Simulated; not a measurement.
# TePt (F-43m): further runs, part 2 of 2

The steps go on from the part before.

## Step 3: Relaxation of cell and atoms, HF

input reads:

```
crystal:
  lattice:
    - [0.0, 3.24504255, 3.24504255]
    - [3.24504255, 0.0, 3.24504255]
    - [3.24504255, 3.24504255, 0.0]
  atoms:
    - { symbol: Pt, position: [0.0, 0.0, 0.0] }
    - { symbol: Te, position: [0.25, 0.25, 0.25] }
hamiltonian:
  xc: hf
  pseudopotentials: { kind: paw }
kpoints:
  mp_grid: { grid: [4, 4, 4] }
scf:
  occupations: { method: fermi_dirac, width: 0.05 }
output:
  forces: true
  stress: true
  eigenvalues: true
  write_density: true
  write_potential: true
  elf: true
  volumetric_format: npy
relax:
  f_tol: 0.01
  max_steps: 40
  cell: { stress_tol: 0.05 }
```

Potentials or basis: built-in PAW.

The log of the run:

```text
GPUs: using 1 of 1 available (devices: 1).
Engine: dft, x86_64-unknown-linux-gnu
Pseudopotentials: kind: paw
Pseudopotential: Pt, paw, valence charge 18, recommended cutoff 420 eV (normal), Pt.paw
Pseudopotential: Te, paw, valence charge 16, recommended cutoff 420 eV (normal), Te.paw
Functional definition: HF
  exchange = exact_x
  correlation = 0
device memory: the entry about to start is reckoned to put 0.8 GiB on a device that reports 29.1 GiB free (of which the cap on the GPU budget leaves the run 18.0 GiB)
GPU FFT provider: cuFFT
GPU libraries: cuBLAS 13.8.2, cuFFT 12.4.0, cuSOLVER 12.3.4
Crystal: 2 atoms, lattice volume = 68.343 Å³
Basis set: ecut = 420 eV, 1363 PW (Γ)
Bands: 21, of which v1, the nominal top of the filled ones, is band 17 counted from 1 (16 counted from 0)
Symmetry: 24 space group operations
Space group: F-43m (ITA 216), of the structure as read, at distance tolerance 4.1e-5 Å
k-points: 8 of 64 (time reversal used)
Non-local potential: Pt, projectors of the file, l = 0: 3, l = 1: 2, l = 2: 2, l = 3: 1
Non-local potential: Te, projectors of the file, l = 0: 2, l = 1: 2, l = 2: 2, l = 3: 2
PAW form: soft (Blöchl's): semilocal exchange-correlation on the pseudo side does not see the compensation charge
PAW frozen core: Pt, regenerated for the run's functional, and the local potential with it (the file was generated under x = pbe(κ = 0.804, μ = 0.2195149727645171), c = pbe(β = 0.06672455060314922))
PAW frozen core: Te, regenerated for the run's functional, and the local potential with it (the file was generated under x = pbe(κ = 0.804, μ = 0.2195149727645171), c = pbe(β = 0.06672455060314922))
PAW one-centre angular grid: Pt, 590 points (default); XC on 64 Gauss nodes
PAW one-centre angular grid: Te, 590 points (default); XC on 64 Gauss nodes
Initial density: superposition of atomic densities (neutral atoms: chi_scale 0, normalization atom), corrected by the library's trained network
Initial wavefunctions: pseudopotential atomic-orbital guess
GPU buffer pool allocated for 32768 grid points (all kernels)
GPU transforms: local potential and band sums: pruned to the plane-wave sphere, on 30×32×32
Functional: x = pbe(κ = 0.804, μ = 0.2195149727645171), c = none, warm-up for x = 0 pbe(κ = 0.804, μ = 0.2195149727645171) + 1 exact, c = none
SCF iter   1: F=—  HF=-19296.528610 eV  |F-HF|=—  |Δ(HF+E_count)|=         —  Δρ=2.16e-2  dr2=4.26e-1  ethr=1.77e-3  ⟨swp⟩=8.1  Hψ=699  notcnv=0
preconditioner: auto → none  [insulator: Δε(μ)=0.192 eV  Ē_g=7.369 eV  σ=0.050 eV  W_gap=0.51  n_scr=14 (ndim 8)  ℏωp=18.0 eV  f_vac=0.157  D(μ)=3.90/eV (n_scr^D=50)]
SCF iter   2: F=—  HF=-19296.588148 eV  |F-HF|=—  |Δ(HF+E_count)|=   5.95e-2  Δρ=2.38e-2  dr2=7.69e-1  ethr=1.25e-3  ⟨swp⟩=3.9  Hψ=461  notcnv=0
iter 3 solved again at ethr=1.04e-4 eV; its pass at ethr=1.25e-3 eV (dr2=3.52e-2 eV) is discarded
SCF iter   3: F=—  HF=-19296.445637 eV  |F-HF|=—  |Δ(HF+E_count)|=   1.43e-1  Δρ=4.84e-3  dr2=3.50e-2  ethr=1.04e-4  ⟨swp⟩=2.2  Hψ=716  notcnv=0
SCF iter   4: F=—  HF=-19296.439071 eV  |F-HF|=—  |Δ(HF+E_count)|=   6.57e-3  Δρ=6.85e-4  dr2=2.79e-4  ethr=1.03e-4  ⟨swp⟩=3.1  Hψ=405  notcnv=0
SCF iter   5: F=—  HF=-19296.439090 eV  |F-HF|=—  |Δ(HF+E_count)|=   1.96e-5  Δρ=2.01e-4  dr2=4.05e-5  ethr=8.20e-7  ⟨swp⟩=3.0  Hψ=370  notcnv=0
SCF iter   6: F=—  HF=-19296.439088 eV  |F-HF|=—  |Δ(HF+E_count)|=   2.46e-6  Δρ=4.16e-5  dr2=2.09e-6  ethr=1.19e-7  ⟨swp⟩=3.0  Hψ=333  notcnv=0
SCF iter   7: F=—  HF=-19296.439088 eV  |F-HF|=—  |Δ(HF+E_count)|=   1.08e-7  Δρ=7.96e-6  dr2=1.75e-8  ethr=6.15e-9  ⟨swp⟩=3.2  Hψ=376  notcnv=0
SCF iter   8: F=—  HF=-19296.439088 eV  |F-HF|=—  |Δ(HF+E_count)|=   1.85e-8  Δρ=1.44e-6  dr2=2.40e-9  ethr=5.16e-11  ⟨swp⟩=3.4  Hψ=430  notcnv=0
[... 691 lines left out ...]
GPU transforms: local potential and band sums: pruned to the plane-wave sphere, on 30×30×30
Exchange kernel: α = 1.0000, full range, Wigner–Seitz truncation, v(0) = 8056.1339 eV·Å³, q-mesh 4×4×4, nearest image of the exchange supercell L = 17.11 Å, pair-density grid 18×18×18, without the augmentation charges, whose exchange is taken in its separable form by FFT convolution over the k-point mesh (sized by the pseudopotential files, 24×24×24 at the most), smooth part of the exact exchange by density-matrix convolution in up to 1.49 GiB of GPU memory as planned if the GPU has room (build and FFT work areas not counted)
Frozen-core exchange: fock
SCF iter   1: F=—  HF=-19307.901686 eV  |F-HF|=—  |Δ(HF+E_count)|=         —  Δρ=8.16e-8  dr2=2.65e-12  ethr=4.28e-12  ⟨swp⟩=11.2  Hψ=548  notcnv=0
preconditioner: auto → none  [insulator: Δε(μ)=0.791 eV  Ē_g=16.558 eV  σ=0.050 eV  W_gap=0.54  n_scr=14 (ndim 8)  ℏωp=20.0 eV  f_vac=0.081  D(μ)=3.72/eV (n_scr^D=50)]
SCF iter   2: F=-19307.901686 eV  HF=-19307.901686 eV  |F-HF|=3.64e-12  |Δ(HF+E_count)|=  3.64e-12  Δρ=2.51e-8  dr2=1.21e-12  ethr=1.00e-12  ⟨swp⟩=2.0  Hψ=302  notcnv=0
SCF 43 converged in 2 iterations: F = -19307.901686 eV  dr2 = 1.21e-12
  Residual-converged pass: ⟨swp⟩=4.0  Hψ=434  notcnv=0  max |occ|·‖R‖ = 7.5e-9 eV (tolerance 1.0e-8 eV)  dr2=1.23e-12  dr2_onsite=1.04e-13  max |Δocc| = 0.0e0
hybrid outer 3: dexx = +2.956e-12 eV, tail = 3.17e-12 eV, Δε = 1.16e-5 eV (about 5.42e-6 eV left of the loop's levels), ΔF = 2.22e-16 eV/Å (tail 1.13e-5)
relax step   8: F+E_penalty+E_count = -19307.90168603 eV  Δ(F+E_penalty+E_count) = +1.020e-4 eV  max|allowed force component| = 2.804e-16 eV/Å  Δτ_max = 0.0000 Å  P = -0.003 GPa  Ω = 55.353 Å³  stress off target by 2.90e-3 GPa  SCF on the basis re-selected at this cell (its energy is not comparable with the rows above)  (13 SCF iters)
basis re-selected at this cell: Δ(F+E_penalty+E_count) = +1.020e-4 eV, ΔP = -0.001 GPa vs the last step (what re-selecting the basis moved, of the pressure what is left beyond the Pulay correction that the steps carried, after the strain that the cell walked since its last selection, with what the two solves' SCF thresholds leave and, on support functions, any second-order correction that the steps lacked; it is no measure of the basis error at this ecutwfc). This SCF's stress stands 2.90e-3 GPa from its target on what of the cell is left free (relax.cell.stress_tol is 5.00e-2 GPa) and its largest allowed force component is 2.80e-16 eV/Å (relax.f_tol is 1.00e-2 eV/Å): within both
hybrid SCF converged: 3 outer / 13 inner (+0 warm-up), last move |dexx| = 2.96e-12 eV, tail = 3.17e-12 eV
Stability not checked: this state was not tested for a lower state beside it, because the functional holds exact exchange (a hybrid, or Hartree-Fock), whose exchange loop this test does not read (fock_operator; see scf.lower_state_search)
Free energy (F): -19307.901686 eV
Frozen-core exchange: fock
Harris-Foulkes:  -19307.901686 eV  (|F-HF|=3.64e-12)
Internal energy: -19307.875823 eV  (E = F + TS)
E sigma→0 (E₀):  -19307.888755 eV
Entropy (-TS):   -0.025863 eV (-12.931 meV/atom)
Fermi energy:    11.114595 eV
--- Per-component energies (eV) ---
  E_band       = -872.325576
  E_kinetic    = 819.419893
  E_local      = -3768.148600  (includes V_loc(G=0)·N_el)
  E_nonlocal   = -116.925182
  E_hartree    = 1787.349519
  E_xc         = 0.000000
  E_vxc        = 0.000000  (∫ρ·V_xc dr)
  E_exx        = -492.900775  (= α·E_x^exact, valence–valence)
  E_paw        = -13813.851134  (= ΣΔE_a)
  E_vpaw       = -395.569159  (= ΣTr[D̂ρ^β])
  E_aug_tail   = -0.000015  (compensation charges beyond the density's cutoff)
  E_ewald      = -3714.500605
  E_core_change = -8.318925  (= ΣΔE_core)
  E_smearing   = -0.025863  (= −TS)
  E_closure    = -0.000000  (closes the sum)
  Σ components = -19307.901686   (vs F -19307.901686, Δ=0.00e0)
--- Forces (eV/Å), atoms counted from 1 ---
  atom   1  Pt    -0.00000000     0.00000000     0.00000000
  atom   2  Te     0.00000000    -0.00000000    -0.00000000
  max |Σ_I F_I| component: 5.49e-16 eV/Å
--- Stress (GPa, compression-positive) ---
       -0.002895       0.000000       0.000000
       -0.000000      -0.002895      -0.000000
        0.000000      -0.000000      -0.002895
  P = ⅓ Tr σ = -0.0029 GPa (-0.029 kbar)
--- Band table (eV; the first three rows and the last of 8) ---
  k-point 0: bands = ["-105.0781", "-54.4191", "-54.4191", "-54.4191", "-38.3558", "-38.3558", "-38.3558", "-38.3351", "-38.3351", "-8.2217", "1.8673", "1.8673", "1.8673", "3.7878", "3.7878", "16.9749", "16.9749", "16.9749", "17.2928", "21.3105", "21.3105"]
  k-point 1: bands = ["-105.0779", "-54.4141", "-54.4141", "-54.4139", "-38.3585", "-38.3557", "-38.3557", "-38.3345", "-38.3345", "-7.6034", "1.7165", "2.0904", "2.0904", "3.8305", "3.8305", "9.4646", "15.3520", "15.3520", "18.4840", "22.3235", "22.4369"]
  k-point 2: bands = ["-105.0779", "-54.4133", "-54.4133", "-54.4127", "-38.3610", "-38.3558", "-38.3558", "-38.3346", "-38.3346", "-6.9199", "2.0276", "2.2007", "2.2007", "4.1032", "4.1032", "5.1627", "13.8778", "13.8778", "18.3440", "22.6486", "22.6486"]
  k-point 7: bands = ["-105.0778", "-54.4101", "-54.4080", "-54.4053", "-38.3600", "-38.3585", "-38.3558", "-38.3349", "-38.3338", "-6.4206", "1.7749", "2.3386", "3.2426", "4.1699", "4.5687", "6.3159", "6.5456", "8.5021", "21.8796", "22.2926", "23.1347"]
--- Relaxed structure (6 steps of the walk, 6 accepted, 2 SCFs on fresh bases) ---
  F+E_penalty+E_count = -19307.90168603 eV   max|allowed force component| = 2.804e-16 eV/Å   (the final SCF, on the basis selected at the relaxed cell)
  cell:  # Å, volume = 55.3531 Å³
    - [-1.1556394951973314e-32, 3.024850715052092, 3.024850715052092]
    - [3.024850715052092, -1.4484914643213953e-32, 3.024850715052092]
    - [3.024850715052092, 3.024850715052092, -1.2153781979813573e-32]
  atoms:
    - { symbol: Pt, position: [2.4389105052617255e-33, -2.5464822233645237e-33, -2.2015108515176183e-33] }
    - { symbol: Te, position: [0.25, 0.25, 0.25] }
```

v_z.tsv:

```text
# z_ang	v_es[eV]	v_tot[eV]
# format = dft-planar-average/11
# xc	hf
# density_cutoff_ev	1680
# datasets	Pt=:simpson_from_first_knot:soft:fock:shift=445324	Te=:simpson_from_first_knot:soft:fock:shift=766756
# lattice	-0.000000000	3.024850715	3.024850715
# lattice	3.024850715	-0.000000000	3.024850715
# lattice	3.024850715	3.024850715	-0.000000000
# sites	2
# site	78	-0.000000000	0.000000000	-0.000000000
# site	52	1.512425358	1.512425358	1.512425358
0.000000	-1.759483e-1	-1.759483e-1
0.142593	-8.342844e-1	-8.342844e-1
0.285186	-5.947871e-1	-5.947871e-1
0.427778	5.702157e-1	5.702157e-1
0.570371	2.499290e0	2.499290e0
0.712964	4.877750e0	4.877750e0
[... 22 lines left out ...]
3.992599	2.777558e0	2.777558e0
4.135192	1.141488e0	1.141488e0
```

Run time: 3 min. Hardware: 1 × NVIDIA H100 80GB HBM3 with 2 threads of AMD EPYC 7R13 (Zen 3), shared host; peak memory 2 GiB.

Results:

| Property | Result |
| --- | --- |
| Free energy | -19307.9017 eV |
| Relaxed volume | 27.68 Å³/atom |
| Relaxed cell | a = 4.278 Å, b = 4.278 Å, c = 4.278 Å, α = 60.00°, β = 60.00°, γ = 60.00° |
| Space group after relaxing (to 0.05 Å) | F-43m (No. 216) |
| Energy gained by relaxing | 272.5 meV/atom |
| Ionic steps | 8 |
| Pressure after relaxing | 0.0 GPa |
| Band gap on the k mesh | none (metal or under the smearing width) |

Step by step:
| step | energy change (eV) | largest force (eV/Å) | volume (Å³) |
| --- | --- | --- | --- |
| 1 | 0.0000 | 0.0000 | 68.34 |
| 2 | -0.4962 | 0.0000 | 58.83 |
| 3 | -0.5290 | 0.0000 | 53.35 |
| 4 | -0.5499 | 0.0000 | 55.67 |
| 5 | -0.5505 | 0.0000 | 55.40 |
| 6 | -0.5450 | 0.0000 | 55.40 |
| 7 | -0.5450 | 0.0000 | 55.35 |
| 8 | -0.5449 | 0.0000 | 55.35 |

Final structure:
```xyz
2
Lattice="0.0000 3.0249 3.0249 3.0249 0.0000 3.0249 3.0249 3.0249 0.0000" Properties=species:S:1:pos:R:3 pbc="T T T"
Pt    0.0000    0.0000    0.0000
Te    1.5124    1.5124    1.5124
```

Caveat: the k mesh is coarse (spacing up to 0.42 Å⁻¹), so the values aren't converged, least of all with exact exchange; the volume moved by over 15 %; the plane-wave basis is chosen anew once the cell has moved, so the energies of steps on either side of that aren't comparable; the PAW data sets come from PBE, with cores solved anew for the run's functional, which leaves a small shift of forces and pressure.
